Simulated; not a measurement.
The calculation used DFT PBE, scalar-relativistic, plane waves, PAW, and for the lanthanide a 4f-in-core norm-conserving potential. All cells share a 690 eV cutoff and Γ-centred k meshes spaced at most about 0.3 Å⁻¹ (about 0.25 or finer for metals, 2π included). No spin polarisation.

Energies over the elements count from the elements' standard structures at the same level, with no fitted energy shifts.

All energies are static (0 K, no zero-point motion). Larger cells and other orderings weren't all tried, so the list isn't exhaustive.

A search for Li4TmGe gave 6 distinct relaxed structures. Coordination counts Li or Tm atoms around Ge (for each partner element, those within 1.25 times its shortest distance or 1.15 times the sum of covalent radii, where it is the nearest in units of that sum or under 1.3; a plus sign parts groups by distance over the sum of covalent radii). Cells relaxed within their symmetry can be saddle points.

Q: Which structure of Li4TmGe came out lowest?

A: The one with space group Cmmm (No. 65), reached from: HfTiSe4 type (P2/m), changed on relaxing. It has a = 4.147 Å, b = 13.788 Å, c = 4.132 Å, 19.7 Å³/atom, no gap on the mesh. Li on its first site is surrounded by 8 Li at 2.93–3.12 Å, 2 Tm at 3.08 Å and 2 Ge at 3.08 Å; Li on its second site has 8 Li at 2.93–3.06 Å, 2 Ge at 3.14 Å and 2 Tm at 3.14 Å; Tm has 4 Ge at 2.93 Å, 8 Li at 3.08–3.14 Å and 4 Tm at 4.13–4.15 Å; Ge is surrounded by 4 Tm at 2.93 Å and 8 Li at 3.08–3.14 Å. Its energy over the elements is −0.23 eV/atom. A negative formation energy is needed for stability but isn't enough: competing phases decide. An observed structure of this formula, if there is one, may be missing.

```
Li Tm Ge
1.0
     2.07341   -6.89391    0.00000
     2.07341    6.89391    0.00000
     0.00000    0.00000    4.13207
Li Tm Ge
4 1 1
Direct
  0.33478 0.66522 0.00000
  0.82859 0.17141 0.50000
  0.17141 0.82859 0.50000
  0.66522 0.33478 0.00000
  0.50000 0.50000 0.50000
  0.00000 0.00000 0.00000
```

Q: How much higher is the C2/m structure with 20.3 Å³/atom and coordination Ge 4+8 (reached from: random cell)?

A: 23 meV/atom. It has no gap on its mesh.

Q: How much higher is the Pmmm structure with 21.5 Å³/atom and coordination Ge 4+4 (reached from: random cell)?

A: 75 meV/atom. It has no gap on its mesh.

Some types were kept out of the candidates beforehand, so the set may lack a known form.

The lanthanide is trivalent by construction, without f bands, f moments or other valences. The reference runs of the other elements, and any phases without the lanthanide, used 420 eV, which shifts energies against them by under 10 meV/atom. The lanthanide's reference is the lowest of its hcp, dhcp and fcc cells.
